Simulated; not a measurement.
Guessed and relaxed cells of Si

The guess for Si was made by a generator: 4-connected net of one element (Imma, No. 74). Its size is a rough estimate.

POSCAR.start

```
Si
1.0
    -1.89671    3.10491    3.18817
     1.89671   -3.10491    3.18817
     1.89671    3.10491   -3.18817
Si
4
Direct
  0.91153 0.34046 0.57107
  0.73060 0.65954 0.07107
  0.08847 0.65954 0.42893
  0.26940 0.34046 0.92893
```

Method: DFT PBE, scalar-relativistic, plane waves, PAW. Cutoff 420 eV, Gaussian smearing, Γ-centred meshes. Cell and atoms relax first on a coarse mesh and then on a finer one. In between, the cell is made exact in the group found at 0.06 Å. In metals the finer mesh still leaves noise of several meV/atom or more. The steps can't lower the symmetry of their start. No spin polarisation.

POSCAR.end

```
Si
1.0
    -1.94520    3.76449    3.27168
     1.94520   -3.76449    3.27168
     1.94520    3.76449   -3.27168
Si
4
Direct
  0.94345 0.35372 0.58973
  0.73601 0.64628 0.08973
  0.05655 0.64628 0.41027
  0.26399 0.35372 0.91027
```

The symmetry stays Imma (No. 74). The volume per atom grows by 27.6 %, from 18.8 to 24.0 Å³. The shortest distance goes from 2.22 Å (Si–Si) to 2.34 Å (Si–Si). The energy falls by about 0.31 eV/atom (the start's value is from the coarse mesh).

| Item | Value |
| --- | --- |
| Volume per atom | 23.96 Å³ |
| Density | 1.95 g/cm³ |
| Energy over the standard state | +0.20 eV/atom |
| Gap on the 14×14×14 mesh of the 4-atom cell | 0 eV (the bands meet within 0.015 eV) |

Energies count from the standard state of Si at the same level. So it is a metastable form at best.

The last run used Gaussian smearing of 0.10 eV. The zero gap may come from the functional, which often closes small gaps. Symmetry constrained the relaxation, so the result can be a saddle point. In all, the 3 runs took 2.9 min on 1 thread of Arm Neoverse V1, on a shared host. Another cell of Si relaxed alike, in P6_3/mmc, lies 200 meV/atom lower, so this cell isn't the stable form at this level.
